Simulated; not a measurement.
Fcc Ir (111), 5 layers, DFT, LDA, PAW with the program's default frozen-core files, scalar-relativistic, on 2 threads of Intel(R) Xeon(R) 6975P-C (Granite Rapids) (shared host).

Command: `dft run input.yaml --threads 2 --pin off --max-ram 4096MiB --backend cpu --events-out ev --progress --plain --runs-dir out`

```yaml
crystal:
  lattice:
    - [2.695401016, 0.0, 0.0]
    - [-1.347700508, 2.3342857532, 0.0]
    - [0.0, 0.0, 24.8031]
  atoms:
    - { symbol: Pt, position: [0.8333333333, 0.1666666667, 0.3246532189] }
    - { symbol: Ir, position: [0.1666666667, 0.8333333333, 0.4114604757] }
    - { symbol: Ir, position: [0.5, 0.5, 0.4999999993] }
    - { symbol: Ir, position: [0.8333333333, 0.1666666667, 0.5885395247] }
    - { symbol: Ir, position: [0.1666666667, 0.8333333333, 0.6753467814] }
kpoints:
  mp_grid: { grid: [15, 15, 1] }
scf:
  occupations: { method: fermi_dirac, width: 0.08 }
hamiltonian:
  xc: lda
  pseudopotentials: { kind: paw }
output:
  forces: true
  stress: true
  eigenvalues: true
efield:
  axis: 3
  amplitude: 0
  dipole_correction: true
```

(1) How large is the problem that the program sets up?

(2) About how long does it take?

Answers

(1) 27 irreducible k-points, 3101 plane waves at Γ, 52 bands.

(2) 5.1 s of wall time for 8 SCF iterations. Times on shared machines scatter by tens of per cent.
